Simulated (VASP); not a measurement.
# SmAs (Fm-3m) in VASP: single point with PBE

Aim: the single point of SmAs with PBE.

Everything below comes from runs of VASP 6.6.1. Logs are shortened: lines on timing, memory, paths and dates and some standing lists are left out, and cuts for length are marked.

### 1 The crystal as given

The structure is cubic, space group Fm-3m (No. 225). The conventional cell has a = 5.921 Å, b = 5.921 Å, c = 5.921 Å, α = 90.00°, β = 90.00°, γ = 90.00°. Sm (site symmetry m-3m) is surrounded by 6 As at 2.96 Å. Around As (site symmetry m-3m) lie 6 Sm at 2.96 Å.

The cell comes from a database or a generator and needn't be the stable form of this composition.

### 2 Single point, PBE, collinear spin, typed start

The input, INCAR:

```
SYSTEM = SmAs
PREC     = Accurate       ! precision mode
ENCUT    = 520            ! plane-wave cutoff, eV
EDIFF    = 1E-6           ! SCF threshold, eV
ISMEAR   = 0              ! smearing method
SIGMA    = 0.05           ! smearing width, eV
LREAL    = .False.        ! projectors in reciprocal space
LASPH    = .True.         ! aspherical terms in the spheres
NELM     = 150            ! most SCF steps
ALGO     = Normal         ! electronic algorithm
ISIF     = 2              ! what is computed and relaxed
LWAVE    = .False.        ! write WAVECAR
LCHARG   = .True.         ! write CHGCAR
ISPIN    = 2              ! spin polarisation
MAGMOM   = 5 0            ! initial moments
LORBIT   = 11             ! projections on sites
LMAXMIX  = 6              ! l up to which the mixer works
GGA      = PE             ! functional
LELF     = .True.         ! ELF
LVHAR    = .True.       
NBANDS   = 22             ! bands
```

The input, KPOINTS:

```
Automatic mesh
0
Gamma
  8 8 8
  0 0 0
```

The input, POSCAR:

```
SmAs
1.0
    0.0000000000      2.9605007371      2.9605007371
    2.9605007371      0.0000000000      2.9605007371
    2.9605007371      2.9605007371      0.0000000000
Sm As
1 1
Direct
    0.5000000000      0.5000000000      0.5000000000
    0.0000000000      0.0000000000      0.0000000000
```

Potentials or basis: VASP PAW PBE potentials, release 64 (Sm, As).

Started as:

```sh
$ cat potpaw_PBE.64/Sm/POTCAR potpaw_PBE.64/As/POTCAR > POTCAR
$ mpirun -np 1 vasp_std > vasp.out
```

OUTCAR:

```text
SYSTEM = SmAs
   PREC = Accurate
   ENCUT = 520
   EDIFF = 1E-6
   ISMEAR = 0
   LREAL = .False.
   LASPH = .True.
   NELM = 150
   ISIF = 2
   ISPIN = 2
   LORBIT = 11
   GGA = PE

 ion  position               nearest neighbor table
   1  0.500  0.500  0.500-   2 2.96   2 2.96   2 2.96   2 2.96   2 2.96   2 2.96
   2  0.000  0.000  0.000-   1 2.96   1 2.96   1 2.96   1 2.96   1 2.96   1 2.96

  LATTYP: Found a face centered cubic cell.
 ALAT       =     5.9210014742

  Lattice vectors:

 A1 = (   0.0000000000,   2.9605007371,   2.9605007371)
 A2 = (   2.9605007371,   0.0000000000,   2.9605007371)
 A3 = (   2.9605007371,   2.9605007371,   0.0000000000)

Analysis of symmetry for initial positions (statically):
=====================================================================
 Subroutine PRICEL returns:
 Original cell was already a primitive cell.

 Routine SETGRP: Setting up the symmetry group for a
 face centered cubic supercell.

 Subroutine GETGRP returns: Found 48 space group operations
 (whereof 48 operations were pure point group operations)
 out of a pool of 48 trial point group operations.

The static configuration has the point symmetry O_h .

Analysis of symmetry for dynamics (positions and initial velocities):
=====================================================================
 Subroutine PRICEL returns:
 Original cell was already a primitive cell.

 Routine SETGRP: Setting up the symmetry group for a
 face centered cubic supercell.

 Subroutine GETGRP returns: Found 48 space group operations
 (whereof 48 operations were pure point group operations)
 out of a pool of 48 trial point group operations.

The dynamic configuration has the point symmetry O_h .

Analysis of structural, dynamic, and magnetic symmetry:
=====================================================================
 Subroutine PRICEL returns:
 Original cell was already a primitive cell.

 Routine SETGRP: Setting up the symmetry group for a
 face centered cubic supercell.

 Subroutine GETGRP returns: Found 48 space group operations
 (whereof 48 operations were pure point group operations)
 out of a pool of 48 trial point group operations.

The overall configuration has the point symmetry O_h .

 Subroutine INISYM returns: Found 48 space group operations
 (whereof 48 operations are pure point group operations),
 and found     1 'primitive' translations

----------------------------------------------------------------------------------------

                                     Primitive cell

  volume of cell :      51.8950

  direct lattice vectors                    reciprocal lattice vectors
     0.000000000  2.960500737  2.960500737    -0.168890348  0.168890348  0.168890348
     2.960500737  0.000000000  2.960500737     0.168890348 -0.168890348  0.168890348
     2.960500737  2.960500737  0.000000000     0.168890348  0.168890348 -0.168890348

  length of vectors
     4.186780294  4.186780294  4.186780294     0.292526664  0.292526664  0.292526664

  position of ions in fractional coordinates (direct lattice)
     0.500000000  0.500000000  0.500000000
     0.000000000  0.000000000  0.000000000

  ion indices of the primitive-cell ions
   primitive index   ion index
                 1           1
                 2           2

----------------------------------------------------------------------------------------

 KPOINTS: Automatic mesh

Automatic generation of k-mesh.
 Grid dimensions read from file:
 generate k-points for:    8    8    8

 Generating k-lattice:

  Cartesian coordinates                     Fractional coordinates (reciprocal lattice)
    -0.021111294  0.021111294  0.021111294     0.125000000  0.000000000  0.000000000
     0.021111294 -0.021111294  0.021111294     0.000000000  0.125000000  0.000000000
     0.021111294  0.021111294 -0.021111294     0.000000000  0.000000000  0.125000000

  Length of vectors
     0.036565833  0.036565833  0.036565833

  Shift w.r.t. Gamma in fractional coordinates (k-lattice)
     0.000000000  0.000000000  0.000000000

 Subroutine IBZKPT returns following result:
 ===========================================

 Found     29 irreducible k-points:

 Following reciprocal coordinates:
            Coordinates               Weight
  0.000000  0.000000  0.000000      1.000000
  0.125000  0.000000  0.000000      8.000000
  0.250000  0.000000  0.000000      8.000000
  0.375000  0.000000  0.000000      8.000000
  0.500000  0.000000  0.000000      4.000000
  0.125000  0.125000  0.000000      6.000000
[... 16 lines left out ...]
  0.500000  0.250000  0.125000     48.000000
 -0.375000  0.250000  0.125000     24.000000
 [... further k-points ...]
   k-points           NKPTS =     29   k-points in BZ     NKDIM =     29   number of bands    NBANDS=     22
   number of dos      NEDOS =    301   number of ions     NIONS =      2
   total plane-waves  NPLWV =  32768
   dimension x,y,z NGX =    32 NGY =   32 NGZ =   32
   dimension x,y,z NGXF=    64 NGYF=   64 NGZF=   64
   ions per type =               1   1
   NGX,Y,Z   is equivalent  to a cutoff of  12.71, 12.71, 12.71 a.u.
   NGXF,Y,Z  is equivalent  to a cutoff of  25.41, 25.41, 25.41 a.u.
 SYSTEM =  SmAs
   PREC   = accura    normal or accurate (medium, high low for compatibility)
   ISTART =      0    job   : 0-new  1-cont  2-samecut
   ICHARG =      2    charge: 1-file 2-atom 10-const
   ISPIN  =      2    spin polarized calculation?
   LNONCOLLINEAR =      F non collinear calculations
   LSORBIT =      F    spin-orbit coupling
   LASPH  =      T    aspherical Exc in radial PAW
   ENCUT  =  520.0 eV  38.22 Ry    6.18 a.u.   7.78  7.78  7.78*2*pi/ulx,y,z
   NELM   =    150;   NELMIN=  2; NELMDL= -5     # of ELM steps
   EDIFF  = 0.1E-05   stopping-criterion for ELM
   LREAL  =      F    real-space projection
[... 7 lines left out ...]
   TEBEG  =    0.0;   TEEND  =   0.0 temperature during run
   PSTRESS=    0.0 pullay stress
   NELECT =      21.0000    total number of electrons
   NUPDOWN=      -1.0000    fix difference up-down
   EMIN   =  10.00;   EMAX   =-10.00  energy-range for DOS
   EFERMI =   0.00;   METHOD = LEGACY
   ISMEAR =     0;   SIGMA  =   0.05  broadening in eV -4-tet -1-fermi 0-gaus
   EFERMI_NEDOS =   21; number of points for ismear=-14 and -15
   IALGO  =     38    algorithm
   IMIX   =      4    mixing-type and parameters
     AMIX     =   0.40;   BMIX     =  1.00
     AMIX_MAG =   1.60;   BMIX_MAG =  1.00
  volume/ion in A,a.u.               =      25.95       175.10
  Fermi-wavevector in a.u.,A,eV,Ry     =   1.210894  2.288258 19.949733  1.466264
  Thomas-Fermi vector in A             =   2.346426
   LORBIT       =     11    0 simple, 1 ext, 2 COOP (PROOUT), +10 PAW based schemes
   GGA     = PE    functional components
   LHFCALC =     F    Hartree Fock is set to
   AEXX    =    0.0000 exact exchange contribution
   IVDW    =     0    specifies the selected vdW correction
   LEPSILON=     F    determine dielectric tensor
   LRPA    =     F    only Hartree local field effects (RPA)
 spin polarized calculation
 Gauss-broadening in eV      SIGMA  =   0.05
  energy-cutoff  :      520.00
  volume of cell :       51.90
 maximum number of plane-waves:      1411
   NGX = 15   NGY = 15   NGZ = 15

 number of electron      21.0000004 magnetization       5.1869915

 Free energy of the ion-electron system (eV)
  ---------------------------------------------------
  ext. energy  EPLUGINS =         0.00000000
  ---------------------------------------------------
  free energy    TOTEN  =       -16.38827826 eV

  energy without entropy =      -16.36768517  energy(sigma->0) =      -16.37798172

 E-fermi :   3.0978     XC(G=0): -10.1110

 val. band max:        3.0929989420   @ k =   0.3750   0.2500   0.1250
 cond. band min:       3.0980906103   @ k =   0.5000   0.5000   0.0000
 fundamental gap:      0.0050916682
 Fermi energy:         3.0978451614

 spin component 1

 k-point     1 :       0.0000    0.0000    0.0000
  band No.  band energies     occupation
      1     -36.3305      1.00000
      2     -15.7185      1.00000
      3     -15.7185      1.00000
      4     -15.7185      1.00000
      5      -6.9758      1.00000
      6       2.3173      1.00000
[... 14 lines left out ...]
     21       7.2161      0.00000
     22      11.5285      0.00000

 k-point     2 :       0.1250    0.0000    0.0000
  band No.  band energies     occupation
      1     -36.3280      1.00000
      2     -15.7747      1.00000
      3     -15.7221      1.00000
      4     -15.7221      1.00000
      5      -6.7943      1.00000
      6       2.0952      1.00000
[... 14 lines left out ...]
     21       8.2898      0.00000
     22      12.1402      0.00000
[... 523 lines left out ...]
     21      12.2659      0.00000
     22      12.4018      0.00000

 k-point    24 :      -0.3750    0.2500    0.1250
  band No.  band energies     occupation
      1     -36.3105      1.00000
      2     -16.0155      1.00000
      3     -15.8269      1.00000
      4     -15.7729      1.00000
      5      -5.7609      1.00000
      6       0.3880      1.00000
[... 14 lines left out ...]
     21      11.1239      0.00000
     22      13.5198      0.00000

 [... further k-points ...]

 spin component 2

 k-point     1 :       0.0000    0.0000    0.0000
  band No.  band energies     occupation
      1     -33.8996      1.00000
      2     -13.9661      1.00000
      3     -13.9661      1.00000
      4     -13.9661      1.00000
      5      -7.0744      1.00000
      6       3.6883      0.00000
[... 14 lines left out ...]
     21       7.4702      0.00000
     22      12.0636      0.00000

 k-point     2 :       0.1250    0.0000    0.0000
  band No.  band energies     occupation
      1     -33.8962      1.00000
      2     -14.0458      1.00000
      3     -13.9702      1.00000
      4     -13.9702      1.00000
      5      -6.8766      1.00000
      6       2.8007      1.00000
[... 14 lines left out ...]
     21       8.5636      0.00000
     22      12.6601      0.00000
[... 523 lines left out ...]
     21      12.7366      0.00000
     22      12.9909      0.00000

 k-point    24 :      -0.3750    0.2500    0.1250
  band No.  band energies     occupation
      1     -33.8729      1.00000
      2     -14.3697      1.00000
      3     -14.1045      1.00000
      4     -14.0343      1.00000
      5      -5.8359      1.00000
      6       0.4980      1.00000
[... 14 lines left out ...]
     21      11.7146      0.00000
     22      13.8173      0.00000

 [... further k-points ...]
[... 5 lines left out ...]
  --------------------------------------------------------------------------------------
  -------------------------------------------------------------------------------------
  Total        1.0707003      1.0707003      1.0707003      0.0000000     -0.0000000      0.0000000
  in kB       33.0562039     33.0562039     33.0562039      0.0000000     -0.0000000      0.0000000
  external PRESSURE =      33.0562039 kB  Pullay stress =       0.0000000 kB

 VOLUME and BASIS-vectors are now :
 -----------------------------------------------------------------------------
  energy-cutoff  :      520.00
  volume of cell :       51.90
      direct lattice vectors                 reciprocal lattice vectors
     0.000000000  2.960500737  2.960500737    -0.168890348  0.168890348  0.168890348
     2.960500737  0.000000000  2.960500737     0.168890348 -0.168890348  0.168890348
     2.960500737  2.960500737  0.000000000     0.168890348  0.168890348 -0.168890348

 POSITION                                       TOTAL-FORCE (eV/Angst)
 -----------------------------------------------------------------------------------
      2.96050      2.96050      2.96050         0.000000      0.000000      0.000000
      0.00000      0.00000      0.00000        -0.000000     -0.000000     -0.000000
 -----------------------------------------------------------------------------------
    total drift:                               -0.000000     -0.000000      0.000000

  FREE ENERGIE OF THE ION-ELECTRON SYSTEM (eV)
  ---------------------------------------------------
  free  energy   TOTEN  =       -16.3882782619 eV

  energy  without entropy=      -16.3676851707  energy(sigma->0) =      -16.37798172

 total charge

# of ion       s       p       d       f       tot
--------------------------------------------------
    1        2.033   5.669   0.488   5.340  13.530
    2        1.223   1.614   0.013   0.000   2.849
--------------------------------------------------
tot          3.257   7.283   0.500   5.340  16.379

 magnetization (x)

# of ion       s       p       d       f       tot
--------------------------------------------------
    1       -0.018  -0.099   0.044   5.267   5.194
    2       -0.010  -0.137   0.003   0.000  -0.144
--------------------------------------------------
tot         -0.028  -0.236   0.047   5.267   5.051
```

It took 92 s on 1 thread of Intel Xeon 6975P-C (Granite Rapids), shared host; peak memory 0.24 GiB.

What came out:

```yaml
Free_energy: -16.3883 eV
Pressure: 3.3 GPa
Band_gap_on_the_k_mesh: none (metal or under the smearing width)
Net_moment: 5.19 μB per cell
Site_moments: Sm +5.19; As -0.14 μB
Valence_electrons_inside_the_program's_atomic_spheres: Sm 13.53; As 2.85
```

Levels at points of the mesh, in eV from the Fermi level:
Spin up:
| k point | band 9 | band 10 | band 11 | band 12 | band 13 | band 14 | band 15 | band 16 | band 17 | band 18 |
| --- | --- | --- | --- | --- | --- | --- | --- | --- | --- | --- |
| (0.00, 0.00, 0.00) | -0.56 | 0.05 | 0.05 | 0.05 | 1.74 | 1.74 | 1.74 | 2.19 | 2.19 | 2.19 |
| (0.50, 0.00, 0.00) | -0.50 | -0.31 | -0.31 | -0.31 | -0.05 | -0.05 | 0.06 | 4.79 | 4.79 | 4.82 |
| (0.50, 0.50, 0.00) | -0.45 | -0.33 | -0.15 | -0.15 | -0.04 | 0.26 | 0.89 | 0.89 | 4.26 | 5.39 |
Spin down:
```
           k point  band 4  band 5  band 6  band 7  band 8  band 9  band 10  band 11  band 12  band 13
(0.00, 0.00, 0.00)  -17.06  -10.17    0.59    0.59    0.59    2.67     2.67     2.67     3.49     3.55
(0.50, 0.00, 0.00)  -17.09   -8.67   -3.29   -1.31   -1.31    3.21     3.29     3.29     3.56     3.75
(0.50, 0.50, 0.00)  -17.20   -9.52   -1.35    0.00    0.00    0.62     3.37     3.54     3.54     3.68
```

Caveat: the magnetic or orbital state may not be the lowest; spin-orbit coupling is left out, which moves the levels of the heavy elements; without U or exact exchange the f levels are misplaced, which can shift volumes. The state reached can hang on the start; a lower one may exist.
